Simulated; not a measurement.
# Cd: one candidate of a structure search

Aim: relax a trial structure of Cd and see where it ends.

Computed with an electronic-structure code (DFT PBE, scalar-relativistic, plane waves, PAW, unless a step's input says otherwise).

## 1. The starting structure

Symmetry: P6/mmm, No. 191, hexagonal system. The conventional cell has a = 6.279 Å, b = 6.279 Å, c = 14.000 Å, α = 90.00°, β = 90.00°, γ = 120.00°. Cd (site symmetry mmm) is surrounded by 4 Cd at 3.14 Å.

As a file:

```cif
data_structure
_symmetry_space_group_name_H-M 'P 1'
_symmetry_Int_Tables_number 1
_cell_length_a 6.2786
_cell_length_b 6.2786
_cell_length_c 14.0000
_cell_angle_alpha 90.000
_cell_angle_beta 90.000
_cell_angle_gamma 120.000
_cell_volume 477.95
loop_
_atom_site_label
_atom_site_type_symbol
_atom_site_fract_x
_atom_site_fract_y
_atom_site_fract_z
_atom_site_occupancy
Cd1 Cd 0.00000 0.50000 0.50000 1
Cd2 Cd 0.50000 0.00000 0.50000 1
Cd3 Cd 0.50000 0.50000 0.50000 1
```

The cell is invented: random sheet by layer group and Wyckoff sites. The dimensions are guesses.

Only a and b are periodic; c spans vacuum, so the box's volume, pressure and space group aren't properties of the sheet.

## 2. A first look at the guess

input.yaml reads:

```yaml
crystal:
  lattice:
    - [6.278569, 0.0, 0.0]
    - [-3.139285, 5.437401, 0.0]
    - [0.0, 0.0, 14.0]
  atoms:
    - { symbol: Cd, position: [0.0, 0.5, 0.5] }
    - { symbol: Cd, position: [0.5, 0.0, 0.5] }
    - { symbol: Cd, position: [0.5, 0.5, 0.5] }
  periodic: [true, true, false]
basis:
  ecutwfc: 420
kpoints:
  mp_grid: { grid: [3, 3, 1] }
hamiltonian:
  xc: pbe
scf:
  occupations: { method: gaussian, width: 0.1 }
  lower_state_search: "off"
output:
  forces: true
  stress: true
  eigenvalues: true
```

On the command line:

```console
> dft run input.yaml --threads 1 --pin off --max-ram 2048MiB --backend cpu --events-out ev --progress --plain --runs-dir out
```

What it wrote, cut to the lines that bear on the results:

```text
Warning: crystal.periodic: the lattice vector that does not repeat stood 0.000° off the slab's normal, 14.000 Å along it as the deck builds it. The run solves the slab on a vector along the normal, 23.800 Å long, with every atom where it was (on the deck's vector they left 14.00 Å outside [...]
Warning: RAYON_NUM_THREADS=1 ignored (pool sized by the plan → 1); use --threads N
[...]
Pseudopotentials: kind: paw
Pseudopotential: Cd, paw, valence charge 20, recommended cutoff 420 eV (normal), Cd.paw
Functional definition: PBE
[...]
Crystal: 3 atoms, lattice volume = 812.511 Å³
Basis set: ecut = 420 eV, 15967 PW (Γ), exchange–correlation on 90×90×320 points (8 copies of the dense FFT grid, shifted against one another)
Bands: 36, of which v1, the nominal top of the filled ones, is band 30 counted from 1 (29 counted from 0)
Symmetry: 24 space group operations
Space group: P6/mmm (ITA 191), of the structure as read, at distance tolerance 9.3e-5 Å
k-points: 3 of 9
[...]
SCF iter   1: F=—  HF=-24761.626303 eV  |F-HF|=—  |Δ(HF+E_count)|=         —  Δρ=6.44e-4  dr2=1.10e-2  ethr=1.77e-3  ⟨swp⟩=13.7  Hψ=621  notcnv=0
[...]
SCF iter   6: F=-24761.626832 eV  HF=-24761.626832 eV  |F-HF|=5.80e-8  |Δ(HF+E_count)|=   6.07e-7  Δρ=8.35e-7  dr2=7.06e-9  ethr=1.67e-10  ⟨swp⟩=15.3  Hψ=562  notcnv=0
[...]
SCF converged after 6 iterations
Free energy (F): -24761.626832 eV
[...]
E sigma→0 (E₀):  -24761.619598 eV
Entropy (-TS):   -0.014467 eV (-4.822 meV/atom)
Fermi energy:    -3.185924 eV
[...]
--- Forces (eV/Å), atoms counted from 1 ---
  atom   1  Cd     0.00000000    -0.00000000     0.00000000
  atom   2  Cd     0.00000000    -0.00000000     0.00000000
  atom   3  Cd    -0.00000000     0.00000000     0.00000000
[...]
--- 2D stress c σ (N/m, compression-positive) ---
        0.105765       0.000000       0.000000
       -0.000000       0.105765       0.000000
        0.000000       0.000000       0.000000
  P = ½ c Tr σ = 0.1058 N/m
--- Band table (eV) ---
[...]
  ° read free of the cell's end (the report's vacuum.weakly_bound_levels)
```

It took 3.6 s on 1 thread of Intel Xeon 6975P-C (Granite Rapids), shared host; peak memory 0.74 GiB.

From the probe: largest force 0.00 eV/Å, gap on this mesh none (metal). A guess like this is first relaxed loosely on the coarse mesh.

## 3. Rough relaxation on the coarse mesh

input.yaml: that of step 2 with these lines changed.

```diff
@@ -23 +23,6 @@
   eigenvalues: true
+relax:
+  adjacent_minimum: "off"
+  f_tol: 0.04
+  max_steps: 70
+  cell: { stress_2d_tol: 0.16 }
```

On the command line:

```console
> dft run input.yaml --threads 1 --pin off --max-ram 2048MiB --backend cpu --events-out ev --progress --plain --runs-dir out
```

What it wrote, cut to the lines that bear on the results:

```text
Warning: crystal.periodic: the lattice vector that does not repeat stood 0.000° off the slab's normal, 14.000 Å along it as the deck builds it. The run solves the slab on a vector along the normal, 23.800 Å long, with every atom where it was (on the deck's vector they left 14.00 Å outside [...]
Warning: RAYON_NUM_THREADS=1 ignored (pool sized by the plan → 1); use --threads N
[...]
[... 3 set-up lines as earlier in the session ...]
[...]
Crystal: 3 atoms, lattice volume = 812.511 Å³
Basis set: ecut = 420 eV, 15967 PW (Γ), exchange–correlation on 90×90×320 points (8 copies of the dense FFT grid, shifted against one another)
Bands: 36, of which v1, the nominal top of the filled ones, is band 30 counted from 1 (29 counted from 0)
[... 2 set-up lines as earlier in the session ...]
k-points: 3 of 9
[...]
Entropy (-TS):   -0.014468 eV (-4.823 meV/atom)
Fermi energy:    -3.185893 eV
[...]
--- Forces (eV/Å), atoms counted from 1 ---
  atom   1  Cd     0.00000000     0.00000000     0.00000000
  atom   2  Cd     0.00000000     0.00000000     0.00000000
  atom   3  Cd     0.00000000     0.00000000     0.00000000
[...]
--- 2D stress c σ (N/m, compression-positive) ---
        0.105739      -0.000000       0.000000
       -0.000000       0.105739       0.000000
        0.000000       0.000000       0.000000
  P = ½ c Tr σ = 0.1057 N/m
--- Band table (eV) ---
[...]
  ° read free of the cell's end (the report's vacuum.weakly_bound_levels)
--- Relaxed structure (1 steps of the walk, 1 accepted, 1 SCFs on fresh bases) ---
  F+E_penalty+E_count = -24761.62683167 eV   max|allowed force component| = 1.122e-29 eV/Å   (the final SCF, on the basis selected at the relaxed cell)
  cell:  # Å, volume = 812.5105 Å³
    - [6.278569431041962, 2.8867513442309697e-7, 0.0]
    - [-3.1392849655209814, 5.437400482369181, 0.0]
    - [0.0, 0.0, 23.8]
  atoms:
    - { symbol: Cd, position: [-5.551115123125783e-17, 0.49999999999999994, 0.2941176470588235] }
    - { symbol: Cd, position: [0.5, 0.0, 0.2941176470588235] }
    - { symbol: Cd, position: [0.5, 0.49999999999999994, 0.2941176470588235] }
```

Wall time 8.3 s (1 thread of Intel Xeon 6975P-C (Granite Rapids), shared host); peak memory 0.78 GiB.

Step by step:

| step | energy from step 1 (eV/cell) | largest force component (eV/Å) | area (Å²) |
| --- | --- | --- | --- |
| 1 | 0.0000 | 0.0000 | 34.139 |
| 2 | 0.0000 | 0.0000 | 34.139 |

Step 1 is the start. The plane-wave basis is chosen anew at step 2, where the geometry repeats and the energy can jump. The program itself set the box along c to 23.8 Å, to cut off the images.

|  | before | after |
| --- | --- | --- |
| a (Å) | 6.279 | 6.279 |
| b (Å) | 6.279 | 6.279 |
| γ (°) | 120.0 | 120.0 |
| area (Å²/atom) | 11.38 | 11.38 |
| thickness between outermost nuclei (Å) | 0.00 | 0.00 |
| shortest distance (Å) | 3.139 | 3.139 |
| layer group | p6/mmm (No. 80) | p6/mmm (No. 80) |

## 4. Relaxation on the finer mesh

The end of the coarse run is the new start.

input.yaml reads:

```yaml
crystal:
  lattice:
    - [6.278569431, 2.887e-07, 0.0]
    - [-3.1392849655, 5.4374004824, 0.0]
    - [0.0, 0.0, 23.8]
  atoms:
    - { symbol: Cd, position: [0.0, 0.5, 0.2941176471] }
    - { symbol: Cd, position: [0.5, 0.0, 0.2941176471] }
    - { symbol: Cd, position: [0.5, 0.5, 0.2941176471] }
  periodic: [true, true, false]
basis:
  ecutwfc: 420
kpoints:
  mp_grid: { grid: [12, 12, 1] }
hamiltonian:
  xc: pbe
scf:
  occupations: { method: gaussian, width: 0.1 }
output:
  forces: true
  stress: true
  eigenvalues: true
  write_density: true
  write_potential: true
  elf: true
  volumetric_format: npy
relax:
  adjacent_minimum: "off"
  f_tol: 0.01
  max_steps: 80
  cell: { stress_2d_tol: 0.02 }
```

On the command line:

```console
> dft run input.yaml --threads 1 --pin off --max-ram 2048MiB --backend cpu --events-out ev --progress --plain --runs-dir out
```

What it wrote, cut to the lines that bear on the results:

```text
Warning: RAYON_NUM_THREADS=1 ignored (pool sized by the plan → 1); use --threads N
[...]
[... 3 set-up lines as earlier in the session ...]
[...]
Crystal: 3 atoms, lattice volume = 812.511 Å³
Basis set: ecut = 420 eV, 15967 PW (Γ), exchange–correlation on 90×90×320 points (8 copies of the dense FFT grid, shifted against one another)
Bands: 36, of which v1, the nominal top of the filled ones, is band 30 counted from 1 (29 counted from 0)
[... 2 set-up lines as earlier in the session ...]
k-points: 19 of 144
[...]
SCF iter   1: F=—  HF=-24761.878717 eV  |F-HF|=—  |Δ(HF+E_count)|=         —  Δρ=7.00e-4  dr2=1.13e-2  ethr=1.77e-3  ⟨swp⟩=16.5  Hψ=4321  notcnv=0
[...]
  atom   3  Cd     0.00000000    -0.00000000     0.00000000
[...]
--- 2D stress c σ (N/m, compression-positive) ---
        0.005912      -0.000000       0.000000
       -0.000000       0.005912       0.000000
        0.000000       0.000000       0.000000
  P = ½ c Tr σ = 0.0059 N/m
--- Band table (eV; the first three rows and the last of 19) ---
[...]
  ° read free of the cell's end (the report's vacuum.weakly_bound_levels)
--- Relaxed structure (5 steps of the walk, 5 accepted, 1 SCFs on fresh bases) ---
  F+E_penalty+E_count = -24761.90899826 eV   max|allowed force component| = 1.024e-28 eV/Å   (the final SCF, on the basis selected at the relaxed cell)
  cell:  # Å, volume = 719.0541 Å³
    - [5.906456147362541, 2.715778608812272e-7, 0.0]
    - [-2.9532283088745976, 5.115140934165794, 0.0]
    - [0.0, 0.0, 23.8]
  atoms:
    - { symbol: Cd, position: [0.0, 0.5, 0.29411764710000005] }
    - { symbol: Cd, position: [0.5000000000000001, -3.308722450212111e-24, 0.29411764710000005] }
    - { symbol: Cd, position: [0.5000000000000001, 0.5000000000000001, 0.29411764710000005] }
```

Wall time 1.9 min (1 thread of Intel Xeon 6975P-C (Granite Rapids), shared host); peak memory 1 GiB.

The steps of the relaxation:

| step | energy from step 1 (eV/cell) | largest force component (eV/Å) | area (Å²) |
| --- | --- | --- | --- |
| 1 | 0.0000 | 0.0000 | 34.139 |
| 2 | -0.0022 | 0.0000 | 33.953 |
| 3 | -0.0304 | 0.0000 | 31.179 |
| 4 | -0.0325 | 0.0000 | 29.837 |
| 5 | -0.0329 | 0.0000 | 30.212 |
| 6 | -0.0299 | 0.0000 | 30.212 |

Step 1 is the start. The plane-wave basis is chosen anew at step 6, where the geometry repeats and the energy can jump.

|  | before | after |
| --- | --- | --- |
| a (Å) | 6.279 | 5.906 |
| b (Å) | 6.279 | 5.906 |
| γ (°) | 120.0 | 120.0 |
| area (Å²/atom) | 11.38 | 10.07 |
| thickness between outermost nuclei (Å) | 0.00 | 0.00 |
| shortest distance (Å) | 3.139 | 2.953 |
| layer group | p6/mmm (No. 80) | p6/mmm (No. 80) |

Density in a lattice plane of the grid's cell (edges 5.91 and 5.91 Å, at 0.294 of the third edge), which holds Cd.

Ten even steps from ' ' (0.01 e/Å³) to '@' (26.55 e/Å³):
```
                  ..==****==..                  
                  ..::--::..                    
                                                
                                                
                                                
                                                
                                                
::--::..              ..::--::..              ..
****==..            ..==****==..            ..==
@@##--..          ..--##@@##--..          ..--##
**==..            ..==****==..            ..==**
::..              ..::--::..              ..::--
                                                
                                                
                                                
                                                
                                                
                      ..::--::..                
                    ..==****==..                
                  ..--##@@##--..                
```
Columns run along the first of these edges and rows up along the second, over one cell in 24 and 20 even steps from the bottom left corner. Atoms in the plane (fractional): Cd at (0.00, 0.50), Cd at (0.50, 0.00), Cd at (0.50, 0.50).

ELF in the same plane.

Values, 12 rows by 12 columns:
```
0.06 0.14 0.26 0.23 0.34 0.58 0.60 0.34 0.23 0.26 0.14 0.06
0.20 0.26 0.28 0.24 0.25 0.32 0.25 0.24 0.28 0.26 0.20 0.14
0.26 0.23 0.24 0.26 0.24 0.24 0.25 0.24 0.23 0.26 0.26 0.26
0.27 0.34 0.25 0.24 0.31 0.24 0.25 0.34 0.27 0.23 0.28 0.23
0.60 0.58 0.32 0.24 0.24 0.33 0.60 0.58 0.34 0.24 0.24 0.34
0.92 0.60 0.25 0.25 0.25 0.60 0.92 0.60 0.25 0.25 0.25 0.60
0.60 0.34 0.24 0.24 0.34 0.58 0.60 0.33 0.24 0.24 0.32 0.58
0.27 0.23 0.28 0.23 0.27 0.34 0.25 0.24 0.31 0.24 0.25 0.34
0.26 0.26 0.26 0.26 0.23 0.24 0.25 0.24 0.24 0.26 0.24 0.23
0.20 0.14 0.20 0.26 0.28 0.24 0.25 0.32 0.25 0.24 0.28 0.26
0.06 0.06 0.14 0.26 0.23 0.34 0.60 0.58 0.34 0.23 0.26 0.14
0.02 0.06 0.20 0.26 0.27 0.60 0.92 0.60 0.27 0.26 0.20 0.06
```
Columns run along the first of these edges and rows up along the second, over one cell in 12 and 12 even steps from the bottom left corner. Atoms in the plane (fractional): Cd at (0.00, 0.50), Cd at (0.50, 0.00), Cd at (0.50, 0.50).

Both are smooth fields of the valence electrons: close to the nuclei they are not physical.

(Part 1 of 2 ends here.)
